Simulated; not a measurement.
Level of theory: DFT PBE, scalar-relativistic, plane waves, PAW. All cells share a 420 eV cutoff and Γ-centred k meshes spaced at most about 0.3 Å⁻¹ (2π included). No spin polarisation in the final relaxations.

Temperature and zero-point effects are left out.

Two forms of ScAl2N3 were relaxed alike.

A. Space group Cmc2_1 (No. 36), orthorhombic, a = 9.877 Å, b = 5.681 Å, c = 5.021 Å. Sc has 4 N at 2.10–2.17 Å, 1 N at 2.85 Å, 8 Al at 3.09–3.25 Å and 2 Sc at 3.22 Å; Al is surrounded by 4 N at 1.90–1.93 Å, 4 Sc at 3.09–3.25 Å, 6 Al at 3.11–3.24 Å and 1 N at 3.12 Å; around N on a site of symmetry 1 lie 3 Al at 1.90 Å and 1 Sc at 2.10 Å; N on a site of symmetry m is surrounded by 2 Al at 1.93 Å and 2 Sc at 2.12–2.17 Å.

B. Space group P3m1 (No. 156), trigonal, a = 3.216 Å, c = 8.002 Å. Sc is surrounded by 4 N at 2.03–2.15 Å; around Al on its first site lie 4 N at 1.90–1.95 Å; Al on its second site has 4 N at 1.91–1.95 Å; N on its first site has 4 Al at 1.91–1.95 Å; around N on its second site lie 3 Al at 1.95 Å and 1 Sc at 2.15 Å; 1 more site not described.

Task: Which is lower in energy, and by how much?

Result: A is lower, by 96 meV/atom. A has Sc and Al ordered on wurtzite sites, space group Cmc2_1 (No. 36), 11.7 Å³/atom and a gap of 2.98 eV on its mesh; B has Sc and Al ordered on zinc blende sites, space group P3m1 (No. 156), 11.9 Å³/atom and a gap of 2.94 eV. Both come from invented guesses.

Kohn–Sham gaps at this level usually fall short of measured ones. Cells relaxed within their symmetry can be saddle points.

Time and hardware: of two of the runs behind this (PBE cell relaxation; inputs of 6 to 12 atoms), the shorter took 25 s of wall time and the longer 60 s, on one thread of Intel Xeon 6975P-C (Granite Rapids). Launch command: `dft run input.yaml --threads 1 --pin off --max-ram 2560MiB --backend cpu --events-out ev --progress --plain --runs-dir out`. The hosts were shared with other jobs. The program was a development build.
